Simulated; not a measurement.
Zn started in the widest void in wurtzite ZnO, 193 atoms, charge +2

All numbers come from an electronic-structure code (PAW, plane waves, no spin–orbit coupling) at the single k point (¼, ¼, ¼) without its symmetry partners. The atoms were relaxed with PBEsol in a fixed cell; other functionals are single points on those atoms unless said otherwise. The valence top and gap of the host come from its small cell on a dense mesh, with the band extrema sought between the mesh points, lined up by the mean potential, PBEsol gap 0.70 eV, HSE06 gap 2.53 eV. The charge correction uses an assumed dielectric constant of 8.3.

Cell: a = 12.920 Å, b = 16.783 Å, c = 10.429 Å, α = 90.00°, β = 90.00°, γ = 90.00°.

Nearest atoms after relaxation, from the placed atom (for vacancies from the middle of the vacant sites): O at 2.02 Å, O at 2.02 Å, O at 2.02 Å, O at 2.35 Å, O at 2.35 Å, O at 2.37 Å, Zn at 2.42 Å, Zn at 2.42 Å.

Chemical potentials μ are those of reference phases of the elements at zero temperature by the same functional (the usual solids, diamond for C, grey Sn, and the molecules H2, N2, O2, F2, Cl2, Br2 and S8).

| functional | E(defect) − E(host) − Σ nμ + q·E_VBM (eV) | monopole (eV) | alignment (eV) | formation energy at E_F = VBM (eV) | moment (μB) | wall time, shared host |
| --- | --- | --- | --- | --- | --- | --- |
| PBEsol | -0.50 | 0.70 | 0.06 | 0.26 | 0 (no spin) | 12 s on NVIDIA GB200 (relaxation) |
| HSE06 | -2.40 | 0.70 | 0.12 | -1.58 | 0 (no spin) | 4 min on NVIDIA GB200 |

HSE06 one-electron levels near the gap (the ten most localised at most), from the host's valence top, not corrected for the charge's images:

| level (eV) | spin | filling | atoms sharing it | element of the atom with most weight |
| --- | --- | --- | --- | --- |
| -0.25 | both | 2.00 | 107.5 | spread |
| -0.21 | both | 2.00 | 104.0 | spread |
| -0.21 | both | 2.00 | 118.5 | spread |
| -0.18 | both | 2.00 | 88.5 | spread |
| -0.15 | both | 2.00 | 103.0 | spread |
| -0.12 | both | 2.00 | 119.9 | spread |
| -0.01 | both | 2.00 | 117.6 | spread |
| 0.04 | both | 2.00 | 92.5 | spread |

All elements are taken at their own reference at once; growth conditions shift these energies, within the limits that competing phases set.

One k point and a cell of this size can leave errors of several tenths of an eV in such numbers.

With zinc metal as the reservoir, HSE06 gives the doubly charged interstitial a formation energy of -1.58 eV at the valence top, so it would strongly compensate holes in zinc-rich p-type material. This cost rises twice as fast as the Fermi level, so the negative value does not imply abundant interstitials in n-type ZnO. The lower energy in HSE06 than in PBEsol probably reflects, in large part, a deeper valence top, which makes giving up two electrons to that reservoir more favourable.

Chemically, the added atom has lost its 4s pair and is a closed-shell d¹⁰ cation. Three short Zn–O contacts at 2.02 Å stabilise it against repulsion from the zinc ions at 2.42 Å, a distance that need not signify metal–metal bonding. The listed filled levels are spread over many atoms, as expected for oxygen 2p-derived valence states, and give no sign of a deep occupied defect orbital. Without the neutral and singly charged states, the donor's ionisation levels remain undetermined.
